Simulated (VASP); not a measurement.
**CrF2 in VASP: the effect of screening**

CrF2:

```xyz
3
Lattice="0.0000 2.5526 2.5526 2.5526 0.0000 2.5526 2.5526 2.5526 0.0000" Properties=species:S:1:pos:R:3 pbc="T T T"
Cr    0.0000    0.0000    0.0000
F     1.2763    1.2763    1.2763
F     3.8288    3.8288    3.8288
```

Measurements of this composition are mostly on another form, of space group No. 14.

Alike in all runs:

```yaml
Program: VASP 6.6.1
Task: single point
Functional: HSE(alpha, omega)
Potentials_or_basis: VASP PAW PBE potentials, release 64 (Cr_pv, F)
Cutoff: 520 eV
k_mesh: 5 × 5 × 5
Occupations: fermi-dirac, width 0.05 eV
Spin: collinear spin, ferromagnetic start
Starting_moments: "[3.0, 0.0, 0.0] μB"
Screening_parameter: 0.3
Grid_for_exact_exchange_PRECFOCK: Fast
Further_INCAR_settings: ALGO = Normal; EDIFF = 1e-07
```

Question: One run gave: gap on the mesh 0.80 eV; pressure 5.1 GPa. Which screening did it use?
A. 0.2
B. 0.1
C. 0.3
D. 0.15

Answer: D.

```tsv
screening	gap on the mesh (eV)	pressure (GPa)
0.1	0.98	5.0
0.15	0.80	5.1
0.2	0.67	5.2
0.3	0.46	5.4
```

Caveats: all runs use coarse meshes; the PAW data sets were made with another functional, which shifts forces and pressure a little; an odd mesh through Γ misses points on the zone boundary, where band edges often lie; a cell with one magnetic atom can't hold antiferromagnetic order, which such compounds often take.

Not every run made on this cell is shown here.

Timing: 4 timed runs behind this (HSE(alpha single point; inputs of 3 atoms) took 31 to 33 min of wall time each, on one MPI rank of Intel Xeon 6975P-C (Granite Rapids). Launch command: `mpirun -np 1 vasp_std > vasp.out`. The hosts were shared, so the times are rough.
